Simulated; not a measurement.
All numbers below come from DFT PBE, scalar-relativistic, plane waves, PAW. All cells share a 420 eV cutoff and Γ-centred k meshes spaced at most about 0.3 Å⁻¹ (about 0.25 or finer for metals, 2π included). No spin polarisation.

Each guess is relaxed in cell and atoms at zero pressure, on a coarse mesh first where it starts far from rest and then on a converged one. The steps can't lower the symmetry of the start, but it can rise. Energies are static (0 K, no zero-point motion).

Two unrelaxed guesses for Cs4BH:

Guess 1.

```
Cs B H
1.0
     0.00000    4.82414    4.82414
     4.82414    0.00000    4.82414
     4.82414    4.82414    0.00000
Cs B H
4 1 1
Direct
  0.62429 0.12713 0.62429
  0.62429 0.62429 0.12713
  0.62429 0.62429 0.62429
  0.12713 0.62429 0.62429
  0.00000 0.00000 0.00000
  0.25000 0.25000 0.25000
```

Guess 2.

```
Cs B H
1.0
     6.96059    0.00000    0.00000
    -3.48029    6.02804    0.00000
     0.00000    0.00000    5.40735
Cs B H
4 1 1
Direct
  0.33333 0.66667 0.00000
  0.66436 0.83218 0.50000
  0.16782 0.83218 0.50000
  0.16782 0.33564 0.50000
  0.00000 0.00000 0.00000
  0.66667 0.33333 0.00000
```

Task: Which guess leads to the lower structure, and by how much?

Result: Guess 2 ends lower, by 218 meV/atom. Guess 1: F-43m at 37.4 Å³/atom → F-43m at 71.6 Å³/atom; Guess 2: P-6m2 at 37.8 Å³/atom → P-6m2 at 83.6 Å³/atom. The shortest distance is 4.23 Å (Cs–Cs) in the end of guess 1 and 3.45 Å (Cs–B) in the end of guess 2. End of guess 1. Conventional cell: a = 11.980 Å. Cs is surrounded by 6 Cs at 4.23–4.24 Å, 3 H at 4.97 Å and 3 B at 4.97 Å; around B lie 12 Cs at 4.97 Å and 4 H at 5.19 Å (long against the sum of covalent radii); H is surrounded by 12 Cs at 4.97 Å and 4 B at 5.19 Å (long against the sum of covalent radii). End of guess 2. Conventional cell: a = 10.781 Å, c = 4.982 Å. Cs on a site of symmetry -6m2 is surrounded by 6 Cs at 4.57 Å and 2 Cs at 4.98 Å; B has 6 Cs at 3.45 Å; around H lie 2 H at 4.98 Å (long against the sum of covalent radii); 1 more site not described.

Ends held by symmetry can be saddle points. Even the lowest of the cells shown lies +1.08 eV/atom against the elements. B and H stand nearly free of neighbours here, and without spin polarisation the energy of such atoms comes out too high. With hydrogen, zero-point motion can shift such differences by 10 meV/atom or more. Some types were kept out of the candidates beforehand, so the set may lack a known form.
